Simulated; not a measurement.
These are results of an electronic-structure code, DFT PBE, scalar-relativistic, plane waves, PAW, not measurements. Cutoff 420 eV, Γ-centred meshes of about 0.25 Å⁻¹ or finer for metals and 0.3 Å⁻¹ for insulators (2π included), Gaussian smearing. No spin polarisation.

Relaxed structures of Rb₂Se₃I, with energies over the first row. Coordination counts I or Se atoms around Rb (for each partner element, those within 1.25 times its shortest distance or 1.15 times the sum of covalent radii, where it is the nearest in units of that sum or under 1.3; a plus sign parts groups by distance over the sum of covalent radii; a slash parts the counts of unlike sites).

```csv
#,form,sites,V (Å³/atom),coordination,ΔE (meV/atom)
1,C2,"Rb 2b, 2a; Se 2b, 4c; I 2a",46.0,Rb 7/9,0
2,Cm,"Rb 2a, 2a; Se 2a, 2a, 2a; I 2a",43.8,Rb 8,35
3,Pmm2,"Rb 1a, 1b; Se 1d, 1d, 1c; I 1c",41.4,Rb 12/4+6+2,80
4,Cmmm,"Rb 4f; Se 4g, 2c; I 2d",43.1,Rb 8,113
5,P6/mmm,Rb 2e; Se 3g; I 1a,51.0,Rb 1+6,182
```

A further structure, relaxed alike:

```cif
data_structure
_symmetry_space_group_name_H-M 'P-3m1'
_symmetry_Int_Tables_number 164
_cell_length_a 5.4378
_cell_length_b 5.4378
_cell_length_c 10.3773
_cell_angle_alpha 90.000
_cell_angle_beta 90.000
_cell_angle_gamma 120.000
_cell_volume 265.74
loop_
_atom_site_label
_atom_site_type_symbol
_atom_site_symmetry_multiplicity
_atom_site_Wyckoff_symbol
_atom_site_fract_x
_atom_site_fract_y
_atom_site_fract_z
_atom_site_occupancy
Rb1 Rb 2 d 0.33333 0.66667 0.29729 1
Se1 Se 3 e 0.50000 0.00000 0.00000 1
I1 I 1 b 0.00000 0.00000 0.50000 1
```

**Question.** Place it among the others.

**Answer.** It falls between rows 2 and 3, 57 meV/atom above row 1, with space group P-3m1 (No. 164) and 44.3 Å³/atom. Counting I or Se atoms around Rb, this cell has Rb 6 and row 1 has Rb 7/9. Row 1 holds Se–Se chains (shortest 2.39 Å); in this cell the shortest Se–Se distance is 2.72 Å, near bonding range too. Rb is surrounded by 3 Se at 3.46 Å and 3 I at 3.78 Å; Se has 4 Se at 2.72 Å and 2 Rb at 3.46 Å; I is surrounded by 6 Rb at 3.78 Å.

The k mesh leaves some 4 meV/atom of noise in the energy of each metallic cell. These runs have no spin–orbit coupling, which can matter for I. In C2, Cm, P-3m1, Pmm2, Cmmm and others an odd number of electrons in the primitive cell allows no gap without spin; a larger cell or a magnetic state could open one. Cells relaxed within their symmetry can be saddle points.

Wall time of the runs, where recorded: PBE cell relaxation (6 runs, 6 atoms), 74 s to 13 min each on 1 to 4 threads; PBE phonon run, 14 min on 3 threads. They ran on Arm Neoverse V1. Launch command of the longest: `dft run input.yaml --threads 3 --pin off --max-ram 7680MiB --backend cpu --events-out ev --progress --plain --runs-dir out`. The times give a sense of scale, and aren't a controlled comparison. The hosts were shared, and the program was a development build.
